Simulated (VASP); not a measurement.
**VASP inputs for InAs (strained zincblende)**

INCAR

```
ISMEAR = -1
NSW = 0
ENCUT = 520
LCHARG = .FALSE.
NELM = 120
LASPH = .TRUE.
SIGMA = 0.02
LREAL = .FALSE.
IBRION = -1
EDIFF = 1E-7
ISIF = 2
LWAVE = .FALSE.
PREC = Accurate
NBANDS = 16
GGA = PE
```

KPOINTS

```
KPOINTS created by Atomic Simulation Environment
0
Gamma
8 8 8
0 0 0
```

KPOINTS_OPT

```
special points
6
Reciprocal
0.0000000000 0.0000000000 0.0000000000 1
-0.5000000000 -0.5000000000 0.0000000000 1
-0.3750000000 -0.3750000000 0.2500000000 1
-0.3750000000 0.0000000000 0.3750000000 1
0.0000000000 0.0000000000 0.5000000000 1
-0.5000000000 -0.2500000000 0.2500000000 1
```

POSCAR

```
In As
 1.0000000000000000
     0.0479570703249999    3.0545904655250000    3.0545904655253926
     3.0545904655250000    0.0479570703249999    3.0545904655253926
     3.1025475358999999    3.1025475358999999    0.0000000000507847
 In  As
   1   1
Cartesian
 -0.0000000000001305 -0.0000000000001305  0.0159412447470879
  1.5512737679376307  1.5512737679376307  1.5113539880283045
```

VASP ran with the recommended PBE PAW datasets (18 valence electrons in the cell).

What does this run give?

gap between bands v and c 0.10 eV; least direct gap 0.10 eV; pressure 2.1 GPa; largest force 0.01 eV/Å.

Band v is the last that the valence electrons fill when counted band by band, and c is the next. Levels in eV from the top of v:

```json
{"point": "Γ", "v−1": "-0.10", "v": "0.00", "c": "0.10", "c+1": "3.75"}
{"point": "X", "v−1": "-2.37", "v": "-2.07", "c": "1.50", "c+1": "2.15"}
{"point": "K", "v−1": "-3.13", "v": "-1.86", "c": "2.11", "c+1": "4.20"}
{"point": "L", "v−1": "-0.94", "v": "-0.83", "c": "1.01", "c+1": "4.71"}
{"point": "W", "v−1": "-2.84", "v": "-2.72", "c": "3.97", "c+1": "4.33"}
```

Time and hardware: the PBE single point behind this (2 atoms in its input) took 91 s of wall time on one MPI rank of Intel Xeon Platinum 8488C. The command was `mpirun -np 1 vasp_std`. The host was shared, so the time is rough.
